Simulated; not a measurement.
# LaAg: a single-point run

Wanted: a converged single-point run for LaAg, and a check of what comes out. The structure is shown as the input types it.

Method: DFT, r2SCAN, all-electron PAW with datasets made for the crystal, scalar-relativistic.

## Step 1: The system as given

It takes space group Pm-3m (No. 221, cubic). Conventional cell: a = 3.816 Å, b = 3.816 Å, c = 3.816 Å, α = 90.00°, β = 90.00°, γ = 90.00°. La (site symmetry m-3m) is surrounded by 8 Ag at 3.30 Å. Ag (site symmetry m-3m) is surrounded by 8 La at 3.30 Å.

Structure file:

```cif
data_structure
_symmetry_space_group_name_H-M 'P 1'
_symmetry_Int_Tables_number 1
_cell_length_a 3.8158
_cell_length_b 3.8158
_cell_length_c 3.8158
_cell_angle_alpha 90.000
_cell_angle_beta 90.000
_cell_angle_gamma 90.000
_cell_volume 55.56
loop_
_atom_site_label
_atom_site_type_symbol
_atom_site_fract_x
_atom_site_fract_y
_atom_site_fract_z
_atom_site_occupancy
La1 La 0.50000 0.50000 0.50000 1
Ag1 Ag 0.00000 0.00000 0.00000 1
```

## Step 2: Input and run

input.yaml

```yaml
crystal:
  lattice:
    - [3.8157965627, 0.0, 0.0]
    - [0.0, 3.8157965627, 0.0]
    - [0.0, 0.0, 3.8157965627]
  atoms:
    - { symbol: La, position: [0.5, 0.5, 0.5] }
    - { symbol: Ag, position: [0.0, 0.0, 0.0] }
kpoints:
  mp_grid: { grid: [11, 11, 11] }
scf:
  occupations: { method: fermi_dirac, width: 0.05 }
  max_iter: 80
hamiltonian:
  xc: r2scan
  pseudopotentials: { kind: all_electron, datasets: crystal }
output:
  forces: true
  stress: true
  eigenvalues: true
  efg: { contact_densities: true }
magnetization:
  spin_polarized: true
  initial_magnetization: 7
```

On the command line:

```console
$ dft run input.yaml --threads 1 --pin off --max-ram 2048MiB --backend cpu --events-out ev --progress --plain --runs-dir out
```

Standard output:

```text
Warning: where an SCF of this run starts from atoms to list the orders of its open shells, La (site 0, from 0) starts with 1.00 μB on its 5d shell, in the place of the 3.50 μB that the deck gives it: its open shells can hold no more by Hund's first rule. To start from spheres of the given moment, type scf.initial_density.shell_occupations: []
Warning: where an SCF of this run starts from atoms to list the orders of its open shells, Ag (site 1, from 0) starts with 1.00 μB on its 5s shell, in the place of the 3.50 μB that the deck gives it: its open shells can hold no more by Hund's first rule. To start from spheres of the given moment, type scf.initial_density.shell_occupations: []
hamiltonian.pseudopotentials.datasets: crystal makes datasets for this crystal and solves the spheres of its atoms anew in each pass: cutoff 260.0 eV, the density's 1820.0 eV; for an error of 0.50 meV an atom under PBE, 1.0 meV for the cell; an energy difference from a run of another recipe may be off by several times the error for the cell, under r2SCAN by more, where some 0.1 meV an atom stays at smaller errors; Ag in spheres of 1.376 Å, 19 of its electrons in bands; La in spheres of 1.376 Å, 11 of its electrons in bands
band count auto-derived: 28 (N_el = 30.0; filled up to band 15; 23 by the electrons, moments and atoms)
Ag, La: output.efg is read without spin–orbit coupling, which moves field gradients at and beside such atoms by some per cent and up to a factor of two; PAW files take it under magnetization.noncollinear and magnetization.spin_orbit
Engine: dft
Pseudopotentials: kind: all_electron
Pseudopotential: La, paw, valence charge 11, recommended cutoff 260 eV (normal), Koelling and Harmon's equation, gaussian nucleus
Pseudopotential: Ag, paw, valence charge 19, recommended cutoff 260 eV (normal), Koelling and Harmon's equation, gaussian nucleus
Functional definition: r2SCAN
  parameter k0 = 0.174
  parameter k1 = 0.065
  parameter a1 = 4.9479
  exchange = r2scan_x(k0 = k0, k1 = k1, a1 = a1)
  correlation = r2scan_c
a search for the magnetic state begins, with frozen cores and fixed partial waves. It gives no result and prints no iterations
the search for the magnetic state of this step took 20 SCF iterations with frozen cores. It stayed in its first state, in which the spheres begin
Crystal: 2 atoms, lattice volume = 55.559 Å³
Basis set: ecut = 260 eV, 515 PW (Γ), exchange–correlation on 81×81×81 points (27 copies of the dense FFT grid, shifted against one another)
Bands: 28, of which v1, the nominal top of the filled ones, is band 15 counted from 1 (14 counted from 0)
Symmetry: 48 space group operations
Space group: Pm-3m (ITA 221), of the structure as read, at distance tolerance 3.8e-5 Å
Magnetic group: BNS 221.92 (UNI 1594), of the structure as read, at distance tolerance 3.8e-5 Å
k-points: 56 of 1331
Non-local potential: La, projectors of the file, l = 0: 2, l = 1: 2, l = 2: 1, l = 3: 2
Non-local potential: Ag, projectors of the file, l = 0: 2, l = 1: 2, l = 2: 2
PAW form: soft (Blöchl's): semilocal exchange-correlation on the pseudo side does not see the compensation charge
PAW one-centre angular grid: La, 590 points (default); XC on its mesh's 1849 points in the sphere
PAW one-centre angular grid: Ag, 590 points (default); XC on its mesh's 1875 points in the sphere
Initial density: read from a saved state, or passed on in memory by an earlier SCF of this step, an earlier step, the calling program or the single point that the run made first
Starting moments: Σ|m| = 7 μB on 2 of 2 sites; this step starts from the density that it was given
Initial wavefunctions: pseudopotential atomic-orbital guess
Functional: x = r2scan, c = r2scan; τ floored in thin density (d = 2e-4 eV/Å³)
iter 1 solved again at ethr=1.32e-5 eV; its pass at ethr=1.00e-1 eV (dr2=3.95e-3 eV) is discarded
SCF iter   1: F=—  HF=-375814.424746 eV  |F-HF|=—  |Δ(HF+E_count)|=         —  Δρ=2.77e-3 (↑2.77e-3 ↓2.77e-3)  dr2=5.42e-3  dr2_τ=6.69e-4  dr2_m=1.08e-11  M=-0.000 μB ∫|m|=0.000 μB  β_m=0.49  ethr=1.32e-5  ⟨swp⟩=5.1  Hψ=22586  notcnv=0
preconditioner: auto → Kerker (q_TF=auto, 2.462 Å⁻¹)  [metal: Δε(μ)=0.025 eV  Ē_g=10.964 eV  σ=0.050 eV  W_gap=0.12  n_scr=18 (ndim 8)  ℏωp=22.3 eV  f_vac=0.000  D(μ)=1.75/eV (n_scr^D=18)]
spin=Collinear: Kerker preconditioning applied to the charge; magnetization (m = ρ↑ − ρ↓) channel mixes plain (no charge-response kernel on spin).
SCF iter   2: F=—  HF=-375814.433185 eV  |F-HF|=—  |Δ(HF+E_count)|=   8.44e-3  Δρ=1.97e-3 (↑1.97e-3 ↓1.97e-3)  dr2=2.75e-3  dr2_τ=8.14e-7  dr2_m=4.37e-12  M=-0.000 μB ∫|m|=0.000 μB  β_m=0.30  ethr=1.32e-5  ⟨swp⟩=2.0  Hψ=4880  notcnv=0  κ⁻¹=1.0e0(r=1)
SCF iter   3: F=—  HF=-375814.438934 eV  |F-HF|=—  |Δ(HF+E_count)|=   5.75e-3  Δρ=3.39e-4 (↑3.39e-4 ↓3.39e-4)  dr2=2.97e-4  dr2_τ=1.31e-7  dr2_m=7.81e-13  M=0.000 μB ∫|m|=0.000 μB  β_m=0.30  ethr=9.15e-6  ⟨swp⟩=3.0  Hψ=5894  notcnv=0  κ⁻¹=8.2e-5(r=2)
SCF iter   4: F=—  HF=-375814.445531 eV  |F-HF|=—  |Δ(HF+E_count)|=   6.60e-3  Δρ=3.60e-4 (↑3.60e-4 ↓3.60e-4)  dr2=1.45e-4  dr2_τ=1.47e-5  dr2_m=1.88e-13  M=0.000 μB ∫|m|=0.000 μB  β_m=0.44  ethr=9.90e-7  ⟨swp⟩=3.0  Hψ=7568  notcnv=0  κ⁻¹=8.2e-5(r=2)
SCF iter   5: F=—  HF=-375814.445588 eV  |F-HF|=—  |Δ(HF+E_count)|=   5.62e-5  Δρ=2.89e-4 (↑2.89e-4 ↓2.89e-4)  dr2=8.88e-5  dr2_τ=1.70e-7  dr2_m=4.65e-14  M=0.000 μB ∫|m|=0.000 μB  β_m=0.48  ethr=4.83e-7  ⟨swp⟩=2.5  Hψ=4956  notcnv=0  κ⁻¹=2.8e-5(r=3)
SCF iter   6: F=—  HF=-375814.445595 eV  |F-HF|=—  |Δ(HF+E_count)|=   7.73e-6  Δρ=1.52e-4 (↑1.52e-4 ↓1.52e-4)  dr2=3.23e-5  dr2_τ=2.37e-7  dr2_m=3.85e-15  M=0.000 μB ∫|m|=0.000 μB  β_m=0.35  ethr=2.96e-7  ⟨swp⟩=3.0  Hψ=5306  notcnv=0  κ⁻¹=3.4e-6(r=4)
iter 7 solved again at ethr=2.80e-9 eV; its pass at ethr=1.08e-7 eV (dr2=8.41e-7 eV) is discarded
SCF iter   7: F=—  HF=-375814.445590 eV  |F-HF|=—  |Δ(HF+E_count)|=   5.41e-6  Δρ=3.64e-5 (↑3.64e-5 ↓3.64e-5)  dr2=8.39e-7  dr2_τ=9.95e-7  dr2_m=3.51e-15  M=0.000 μB ∫|m|=0.000 μB  β_m=1.20  ethr=2.80e-9  ⟨swp⟩=3.0  Hψ=10500  notcnv=0  κ⁻¹=3.5e-7(r=5)
SCF iter   8: F=—  HF=-375814.445590 eV  |F-HF|=—  |Δ(HF+E_count)|=   1.78e-7  Δρ=2.65e-5 (↑2.65e-5 ↓2.65e-5)  dr2=5.16e-7  dr2_τ=3.43e-8  dr2_m=9.59e-17  M=0.000 μB ∫|m|=0.000 μB  β_m=0.57  ethr=2.80e-9  ⟨swp⟩=3.1  Hψ=6184  notcnv=0  κ⁻¹=8.3e-8(r=6)
SCF iter   9: F=—  HF=-375814.445590 eV  |F-HF|=—  |Δ(HF+E_count)|=   6.98e-7  Δρ=6.13e-6 (↑6.13e-6 ↓6.13e-6)  dr2=7.04e-8  dr2_τ=1.33e-8  dr2_m=4.05e-16  M=0.000 μB ∫|m|=0.000 μB  β_m=0.76  ethr=1.72e-9  ⟨swp⟩=3.0  Hψ=6172  notcnv=0  κ⁻¹=1.5e-8(r=7)
SCF iter  10: F=—  HF=-375814.445591 eV  |F-HF|=—  |Δ(HF+E_count)|=   1.24e-7  Δρ=4.07e-6 (↑4.07e-6 ↓4.07e-6)  dr2=2.41e-8  dr2_τ=5.45e-10  dr2_m=5.91e-17  M=0.000 μB ∫|m|=0.000 μB  β_m=1.20  ethr=2.35e-10  ⟨swp⟩=3.0  Hψ=5074  notcnv=0  κ⁻¹=1.4e-9(r=8)
SCF iter  11: F=-375814.445592 eV  HF=-375814.445592 eV  |F-HF|=8.09e-8  |Δ(HF+E_count)|=   1.66e-6  Δρ=8.37e-6 (↑8.37e-6 ↓8.37e-6)  dr2=2.69e-8  dr2_τ=5.67e-9  dr2_m=7.35e-17  M=0.000 μB ∫|m|=0.000 μB  ethr=8.05e-11  ⟨swp⟩=3.1  Hψ=6184  notcnv=0
WARN: the starting moments were not kept: the SCF closed with an absolute magnetisation of 2.0e-8 μB, where they sum to 7 μB in size (2 sites). That is at most 0.1 of that sum. Measured as dr2_m measures the in/out step, that magnetisation stands 4.2e-17 eV from none, at or under the dr2_threshold of 6.2e-8 eV: it is no larger than a step whose dr2_m would equal this threshold. The system may hold no moment; this SCF shows only that its start led to no more than that. This SCF took its magnetisation from a saved state (the deck's checkpoint.read, a session's seed or a resume), or from the single point or search that the run made first, and not from the starting moments. Where the run's atoms have moved since that state, how it is taken is a key of its own (checkpoint.density_extrapolation: follow_atoms, where typed, takes the whole of its magnetisation to them with its atoms, but for some exceptions; the density_extrapolation keyword of a session's seed is the same key). To be rid of a resumed run's state, run its deck in a fresh run directory. To be rid of the state of a single point that the run made first, give starting moments in the input or, where a deck that gives them still makes one, type scf.lower_state_search: off. To try another start, run it without that state. A second SCF, from the converged charge density, with the starting moments and any scf.initial_density.shell_occupations laid on it anew, would have followed, and was not run: the deck does not ask for one (magnetization.retry_lost_moments is false, the default). To let it run, set magnetization.retry_lost_moments: true and run the deck again, where that key's refused combinations let it; where memory then withholds it, that run's warning says so.
SCF 1 converged in 11 iterations: F = -375814.445593 eV  dr2 = 2.69e-8
  Residual-converged pass: ⟨swp⟩=3.1  Hψ=4985  notcnv=0  max |occ|·‖R‖ = 5.1e-6 eV (tolerance 5.3e-6 eV)  dr2=2.68e-8  dr2_τ=5.67e-9  dr2_m=7.38e-17  dr2_onsite=1.85e-8  max |Δocc| = 2.2e-10
this state was not tested for a lower state beside it, because the mixer in use, unlike msr1, does not test its closes by its own steps (another_mixer; see scf.mixing.algorithm and scf.lower_state_search)
SCF converged after 11 iterations
Magnetization: 0.0000 μB (15.0000 up, 15.0000 down)
Absolute magnetization: 0.0000 μB (∫|ρ↑−ρ↓|)
Spin contamination: 0.0806 ħ² per cell (⟨S²⟩ above its minimum at these occupations)
Per-site moments (μB) at R_I (Å): [(7.004688410953188e-9, 1.3631379130757606), (1.051030568876149e-9, 1.3631379130757606)]
Free energy (F): -375814.445593 eV
Harris-Foulkes:  -375814.445593 eV  (|F-HF|=8.09e-8)
Internal energy: -375814.430860 eV  (E = F + TS)
E sigma→0 (E₀):  -375814.438226 eV
Entropy (-TS):   -0.014733 eV (-7.366 meV/atom)
Past the cutoff: the bands carry plane waves up to 2.50 times it, of which those up to 1.5 times it add -0.001634 eV an atom, each by itself; the spheres take 0.001209 eV an atom off the energy for waves past 2.50 times it
Past the cutoffs: a stress includes 0.0035 GPa for waves and charges beyond them, in addition to the slope of what the spheres take
In the spheres:  the bands' charges fall short by 3.6e-6 e at most (sound up to 1e-3)
Fermi energy:    15.394088 eV
--- Per-component energies (eV) ---
  The terms above E_closure are by the made datasets' own strengths, without shells solved beside the bands.
--- Forces (eV/Å), atoms counted from 1 ---
  atom   1  La     0.00000000     0.00000000    -0.00000000
  atom   2  Ag     0.00000000     0.00000000     0.00000000
  max |Σ_I F_I| component: 1.10e-29 eV/Å
--- Stress (GPa, compression-positive) ---
        0.019652      -0.000000       0.000000
       -0.000000       0.019652       0.000000
        0.000000       0.000000       0.019652
  P = ⅓ Tr σ = 0.0197 GPa (0.197 kbar)
--- PAW observables at the nuclei: V_zz in 10²¹ V/m², potentials from the cell's mean, atoms counted from 1 ---
  atom   1  La V_zz =    -0.000000   η = 0.0000   by run symmetry: forbidden
            electrostatic potential = -9876.671229 V   contact ρ = 2242728.383160 e/Å³   contact ρ_s (e/Å³): all electrons +0.000000, valence +0.000000
  atom   2  Ag V_zz =    +0.000000   η = 0.0000   by run symmetry: forbidden
            electrostatic potential = -7479.761603 V   contact ρ = 946911.564174 e/Å³   contact ρ_s (e/Å³): all electrons -0.000000, valence -0.000000
--- Band table (eV; the first three rows and the last of 112) ---
  k-point 0 ↑: bands = ["-79.6635", "-42.2406", "-42.2406", "-42.2406", "-19.0394", "-2.0112", "-2.0112", "-2.0112", "9.8436", "9.8436", "9.9441", "10.4747", "10.4747", "10.4747", "15.6375", "15.6375", "17.1373", "17.1373", "17.1373", "17.1784", "17.1784", "17.1784", "17.4342", "19.9447", "19.9447"]
  k-point 1 ↑: bands = ["-79.6635", "-42.2408", "-42.2406", "-42.2406", "-19.0349", "-2.0713", "-2.0070", "-2.0070", "9.8604", "9.8951", "10.0840", "10.4718", "10.4718", "10.4788", "15.6215", "15.6958", "17.0891", "17.1316", "17.1316", "17.1728", "17.1885", "17.1885", "17.4369", "19.4829", "19.4829"]
  k-point 2 ↑: bands = ["-79.6635", "-42.2413", "-42.2406", "-42.2406", "-19.0226", "-2.2282", "-1.9957", "-1.9957", "9.9062", "10.0322", "10.4648", "10.4648", "10.4813", "10.4898", "15.5769", "15.7714", "16.9637", "17.1055", "17.1055", "17.1579", "17.2179", "17.2179", "17.4442", "18.7116", "18.7116"]
  k-point 55 ↓: bands = ["-79.6633", "-42.2427", "-42.2427", "-42.2427", "-18.8789", "-2.4946", "-2.4942", "-2.4942", "10.3476", "10.3815", "10.3815", "10.8370", "10.8370", "13.4320", "13.6715", "13.6715", "15.7844", "17.2129", "17.2129", "17.2192", "17.4504", "17.4583", "17.4583", "18.9323", "21.0160"]
```

Wall time 2.4 min (1 thread of Arm Neoverse N1, shared host); peak memory 1 GiB.

## Step 3: Can this be trusted?

The run converged and reported no error, with warnings (crystal datasets made, given moment on shells, gradients without spin orbit). Its log warns: «where an SCF of this run starts from atoms to list the orders of its open shells, La (site 0, from 0) starts with 1.00 μB on its 5d shell ...»

Look at the input: magnetization.spin_polarized is true; magnetization.initial_magnetization is 7. What could go wrong: unrealistic starting moment. The run ends with a total moment of 0.00 μB. The run converged, but that does not make its result sound.

The test: delete magnetization.spin_polarized and magnetization.initial_magnetization (the default then holds).

## Step 4: Second run, to compare

Besides the cure, the input differs in scf.max_iter.

input.yaml, as its differences from that of step 2:

```diff
@@ -12,3 +12,2 @@
   occupations: { method: fermi_dirac, width: 0.05 }
-  max_iter: 80
 hamiltonian:
@@ -21,4 +20 @@
   efg: { contact_densities: true }
-magnetization:
-  spin_polarized: true
-  initial_magnetization: 7
```

On the command line:

```console
$ dft run input.yaml --threads 1 --pin off --max-ram 2048MiB --backend cpu --events-out ev --progress --plain --runs-dir out
```

The main lines of its log:

```text
[...]
Basis set: ecut = 260 eV, 515 PW (Γ), exchange–correlation on 81×81×81 points (27 copies of the dense FFT grid, shifted against one another)
[...]
k-points: 56 of 1331
[...]
SCF iter   1: F=—  HF=-375814.810419 eV  |F-HF|=—  |Δ(HF+E_count)|=         —  Δρ=6.07e-2  dr2=2.43e0  dr2_τ=8.97e-3  ethr=8.08e-3  ⟨swp⟩=2.0  Hψ=8692  notcnv=0
preconditioner: auto → Kerker (q_TF=auto, 2.462 Å⁻¹)  [metal: Δε(μ)=0.011 eV  Ē_g=10.530 eV  σ=0.050 eV  W_gap=0.06  n_scr=18 (ndim 8)  ℏωp=22.3 eV  f_vac=0.000  D(μ)=2.31/eV (n_scr^D=18)]
[...]
SCF iter   2: F=—  HF=-375814.448571 eV  |F-HF|=—  |Δ(HF+E_count)|=   3.62e-1  Δρ=1.52e-2  dr2=1.49e-1  dr2_τ=3.27e-3  ethr=4.91e-4  ⟨swp⟩=2.3  Hψ=6168  notcnv=0  defer=1
[...]
SCF iter  11: F=—  HF=-375814.445591 eV  |F-HF|=—  |Δ(HF+E_count)|=   1.06e-8  Δρ=5.45e-6  dr2=1.57e-8  dr2_τ=2.45e-10  ethr=1.46e-9  ⟨swp⟩=3.0  Hψ=2666  notcnv=0
SCF iter  12: F=-375814.445593 eV  HF=-375814.445593 eV  |F-HF|=6.23e-8  |Δ(HF+E_count)|=   1.37e-6  Δρ=8.82e-6  dr2=6.57e-9  dr2_τ=1.58e-8  ethr=5.22e-11  ⟨swp⟩=3.5  Hψ=3266  notcnv=0
[...]
SCF converged after 12 iterations
Free energy (F): -375814.445593 eV
[...]
E sigma→0 (E₀):  -375814.438226 eV
[...]
Fermi energy:    15.394056 eV
[...]
  P = ⅓ Tr σ = 0.0197 GPa (0.197 kbar)
[...]
```

Run time: 48 s. Hardware: 1 thread of Arm Neoverse N1, shared host; peak memory 0.68 GiB.

```tsv
run	ending	energy change	pressure (GPa)	gap (eV)	force (eV/Å)	cycles	time
first try	converged	0.0 meV/atom	0.0	0.00	0.00	11	2.4 min
second try	converged	0	0.0	0.00	0.00	12	48 s
```

## Step 5: Outcome

| quantity | value |
| --- | --- |
| first try | converged, 11 SCF cycles |
| setting under test | spin_polarized true, initial_magnetization 7 |
| second try | converged, 12 SCF cycles |
| total energy | -375814.4456 eV |
| pressure | 0.02 GPa |
| gap on the mesh | none (metal on this mesh) |
| largest force | 0.000 eV/Å |

What this shows: Both runs end at the same energy: the doubtful setting did not spoil the result here.
